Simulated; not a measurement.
## Notes on SrB2Au

```xyz
4
Lattice="0.0785 4.2031 -0.0311 4.1424 0.0785 -0.0228 2.1370 2.1769 -4.8129" Properties=species:S:1:pos:R:3 pbc="T T T"
Au    2.2516    4.2285   -2.5102
Sr    6.2304    2.3079   -4.7551
B     2.1840    2.2037   -1.3054
B     4.0981    4.3192   -3.5647
```

Level: PBE, no spin polarisation; 420 eV; 5×5×4 (shifted by 0.5, 0.5, 0.5 steps) mesh; fermi-dirac occupations (width 0.0924 eV); the program, fixed geometry.

Question: Is it stable against the elements?

Answer: 0.81 eV an atom against the elements' usual phases (free molecules for gases, crystals otherwise, with no correction for O₂ or N₂), so at this geometry it isn't bound against them. Relaxing would lower it.

Question: What does the stress say?

Answer: The pressure is -6.9 GPa (compression positive), so with the atoms held at these fractions the cell would first shrink; the forces are large, so a full relaxation may end otherwise. The principal stresses -10.4, -5.7, -4.6 GPa differ, so its shape would change too.

Question: Where is the largest force?

Answer: The largest is on Au1: 0.89 eV/Å, components (-0.20, 0.14, 0.85). It makes 132° with the line to a nearest neighbour, B4 at 2.13 Å.

Question: What happens at the Fermi level?

Answer: It is a metal, with about 2.3 states/eV a cell as the mean within 0.25 eV of the Fermi level, mostly B p (73 %).

Origin: a cell with a point defect, so it need not be a known compound. Caveats: many states at the Fermi level without spin polarisation, so a magnetic state may lie lower; the k mesh is coarse if the cell is a metal.

Cost: the run behind this (4 atoms in its input) took 41 s (wall time) on 2 threads (processor not recorded). The program was a development build.
